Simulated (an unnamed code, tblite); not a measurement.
# HfSO with GFN1-xTB from a Python script

These are simulated results from tblite 0.8.0, not measurements. The cell was built from a prototype and was relaxed with r2SCAN in plane waves (unnamed code). It may be hypothetical. It is a single sheet, repeated along a and b, with vacuum along c. All runs are without spin polarisation.

In-plane lattice: a = 3.298 Å, b = 3.298 Å, γ = 120.0°; thickness between the outer nuclei 2.68 Å. Around Hf lie 3 O at 2.14 Å and 3 S at 2.55 Å; around O lie 3 Hf at 2.14 Å and 1 S at 2.68 Å; around S lie 3 Hf at 2.55 Å and 1 O at 2.68 Å.

tblite solves periodic systems at the zone centre alone, so the script builds a cluster of 3×3×1 conventional cells (27 atoms), which folds in a coarse mesh of k points.

The script, run.py:

```python
import json
from ase import Atoms
from ase.build import make_supercell
from ase.units import Bohr, GPa, Hartree
from tblite.interface import Calculator

atoms = Atoms(['Hf', 'O', 'S'],
              cell=[[3.298343, 0.0, -0.0], [-1.649172, 2.856449, -0.0], [-0.0, -0.0, 30.304239]],
              scaled_positions=[[0.333333, 0.666667, 0.304818], [0.666667, 0.333333, 0.33734], [0.666667, 0.333333, 0.248806]],
              pbc=True)
cluster = make_supercell(atoms, [[3, 0, 0], [0, 3, 0], [0, 0, 1]])
calc = Calculator('GFN1-xTB', cluster.numbers, cluster.positions / Bohr, lattice=cluster.cell[:] / Bohr, periodic=cluster.pbc)
calc.set('temperature', 0.02 / Hartree)
calc.set('max-iter', 150)
res = calc.singlepoint()
levels = res.get('orbital-energies') * Hartree
nv = round(res.get('orbital-occupations').sum() / 2)
cells = len(cluster) // len(atoms)
out = {'energy_per_cell': res.get('energy') * Hartree / cells, 'homo': levels[nv - 1], 'lumo': levels[nv],
       'stress': (-res.get('virial') * Hartree / cluster.get_volume() / GPa).tolist(), 'charges': res.get('charges')[:len(atoms)].tolist(), 'electrons': 2 * nv / cells}
json.dump(out, open('results.json', 'w'))
for key, value in out.items():
    print(key, value)
```

Command: `python run.py`.

What it printed:

```
------------------------------------------------------------
  cycle        total energy    energy error   density error
------------------------------------------------------------
      1     -76.06613574118  -7.6140840E+01   1.3157677E+00
      2     -50.86066700055   2.5205469E+01   1.4648823E+00
      3     -80.20039810165  -2.9339731E+01   7.9040412E-01
      4     -85.57364327297  -5.3732452E+00   4.6201492E-01
      5     -86.25277583903  -6.7913257E-01   2.1567327E-01
      6     -85.72597421446   5.2680162E-01   2.4038240E-01
      7     -86.70019567846  -9.7422146E-01   1.7425674E-01
      8     -86.87661150125  -1.7641582E-01   9.4918050E-02
      9     -86.94027088226  -6.3659381E-02   2.5479680E-02
     10     -86.94595602952  -5.6851473E-03   1.0198037E-02
     11     -86.94776128656  -1.8052570E-03   3.9197339E-03
     12     -86.94792467191  -1.6338535E-04   1.9905347E-03
     13     -86.94796182947  -3.7157554E-05   8.4966205E-04
     14     -86.94796664145  -4.8119880E-06   3.4672595E-04
     15     -86.94796757658  -9.3513047E-07   4.2245233E-05
     16     -86.94796758661  -1.0027819E-08   2.2365704E-05
     17     -86.94796758958  -2.9675391E-09   1.0557319E-05
------------------------------------------------------------

energy_per_cell -262.8860789015809
homo -11.28754591404096
lumo -10.164249300105203
stress [[0.10368483091569743, -3.7274055662853574e-05, 1.254858777283554e-05], [-3.7274055662850925e-05, 0.10363898099101256, -6.7937027721923436e-06], [1.2548587772758957e-05, -6.793702772169648e-06, -0.8708239883425898]]
charges [1.1879326136199495, -0.7538870052745572, -0.434044856759606]
electrons 16.0
```

The cycle table is in hartree for the whole cluster, and the lines after it are in eV (the energy for one cell). The printed stress is in GPa and positive in compression, and the pressure is its mean diagonal, here averaged over the vacuum too.

GFN1-xTB gives a gap of 1.12 eV. On the same cell, plane-wave PBE (unnamed code, 12×12×1 k points and the special points) gives a gap of 1.26 eV and r2SCAN a gap of 1.57 eV; on shared hosts these took about 18 and 46 core-seconds on the 3-atom cell. Spin-orbit coupling, left out in all these runs, can cut or reorder the gap by tenths of an eV, up to about 1 eV with Pb or Bi. xTB was fitted to molecules, so gaps, charges and pressures of solids can be far off, and the gap also depends on the size of the cluster.

xTB was fitted mostly to molecules, and a small cluster samples few k points, so gaps, pressures and kinks along a curve can be far from a solid's.

No spin-orbit coupling is included; it can move band edges with weight on the heavy atoms by tenths of an eV.
